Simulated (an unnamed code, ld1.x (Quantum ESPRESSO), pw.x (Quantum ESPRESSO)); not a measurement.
**I: does the RRKJ potential hold in the solid?**

| Quantity | Value |
| --- | --- |
| Element | I |
| Generator | ld1.x (Quantum ESPRESSO) 7.5 |
| Type | norm-conserving RRKJ (Kleinman–Bylander form) |
| Functional | PBE |
| Relativity | scalar-relativistic |
| Frozen core | [Kr] 4d10 |
| Valence charge | 7 |
| Reference configuration | 5s2 5p5 |
| Partial waves | 5s (bound): rc 1.70 bohr; 5p (bound): rc 1.60 bohr; 5d channel at 0.05 Ry: rc 1.40 bohr |
| Local potential | the d channel |
| Core correction | none |
| rho0 | 0.02 |

Atomic tests: cutoffs needed: 50 Ry and 70 Ry (the cutoffs (Ry, on a coarse ladder) from which the occupation-weighted sum of valence levels, in a spherical-Bessel basis at the reference potential, stays within 10 and 1 mRy of its value at 400 Ry); ghost test: ghost states, extra bound levels that the all-electron valence spectrum of the same l lacks: s at -2063.8 eV, p at -1072.2 eV; a true bound ghost makes a file unfit for plane-wave use (spherical-Bessel basis up to 400 Ry, 20 bohr box); largest excitation error: -98 meV (all-electron minus pseudo) for 5s2 5p1, out of 7 test configurations.

Crystal test: bcc I in pw.x 7.5, no spin, 11³ k-points, Fermi–Dirac smearing 0.01 Ry, cutoffs 85/340 Ry. The lattice is a test structure that the element need not adopt, and mesh and smearing are coarse.

pw.x input:

```
&control
  calculation='scf', prefix='x', pseudo_dir='./', outdir='./tmp', tstress=.true., disk_io='none'
/
&system
  ibrav=0, nat=1, ntyp=1, ecutwfc=85, ecutrho=340, nbnd=11,
  occupations='smearing', smearing='fd', degauss=0.01
/
&electrons
  conv_thr=1e-09, mixing_beta=0.4, electron_maxstep=70
/
ATOMIC_SPECIES
I 1.0 I.UPF
CELL_PARAMETERS angstrom
  -2.09361249 2.09361249 2.09361249
  2.09361249 -2.09361249 2.09361249
  2.09361249 2.09361249 -2.09361249
ATOMIC_POSITIONS crystal
I 0.0000 0.0000 0.0000
K_POINTS automatic
11 11 11 0 0 0
```

```bash
pw.x < I.scf.in > I.scf.out
```

**Question.** How does the run end?

**Answer.** It converges; the pressure is -7759.91 GPa against -0.14 GPa from all-electron LAPW. The pseudo pressure rises with volume over the whole range, a mechanical instability. Note: ghost states, extra bound levels that the all-electron valence spectrum of the same l lacks: s at -2063.8 eV, p at -1072.2 eV. A true bound ghost makes a file unfit for plane-wave use. A pressure error of this size marks a broken potential; the numbers have no physical meaning. The log shows:

```
     c_bands:  1 eigenvalues not converged
     c_bands:  1 eigenvalues not converged
     [... 19 repeated lines left out ...]
     total energy              =    -232.70337517 Ry
     estimated scf accuracy    <      10.06844176 Ry
     iteration #  2     ecut=    85.00 Ry     beta= 0.40
     total energy              =    -229.91940152 Ry
     estimated scf accuracy    <       3.49965096 Ry
     iteration #  3     ecut=    85.00 Ry     beta= 0.40
     total energy              =    -230.03266409 Ry
     estimated scf accuracy    <       0.03285824 Ry
     iteration #  4     ecut=    85.00 Ry     beta= 0.40
     [... 1 repeated lines left out ...]
     total energy              =    -230.06365439 Ry
     estimated scf accuracy    <       0.00040989 Ry
     [... 14 iterations left out ...]
     iteration # 19     ecut=    85.00 Ry     beta= 0.40
     total energy              =    -230.06576904 Ry
     estimated scf accuracy    <          1.7E-09 Ry
     iteration # 20     ecut=    85.00 Ry     beta= 0.40
     total energy              =    -230.06576903 Ry
     estimated scf accuracy    <       0.00000002 Ry
     iteration # 21     ecut=    85.00 Ry     beta= 0.40
     total energy              =    -230.06576903 Ry
     estimated scf accuracy    <          2.4E-09 Ry
     iteration # 22     ecut=    85.00 Ry     beta= 0.40
     the Fermi energy is     4.4373 ev
!    total energy              =    -230.06576903 Ry
     estimated scf accuracy    <          5.1E-11 Ry
     smearing contrib. (-TS)   =      -0.00427361 Ry
     The total energy is F=E-TS. E is the sum of the following terms:
     one-electron contribution =    -210.43711666 Ry
     hartree contribution      =      11.84754355 Ry
     xc contribution           =      -8.93571483 Ry
     ewald contribution        =     -22.53620748 Ry
     convergence has been achieved in  22 iterations
          total   stress  (Ry/bohr**3)                   (kbar)     P=   -77599.11
     Message from routine punch:
     Nothing written, as per user request (disk_io='none')
```

Timing: one of the runs behind this took 2.1 s of wall time on one thread of Arm Neoverse N1. The machine was shared with other jobs.
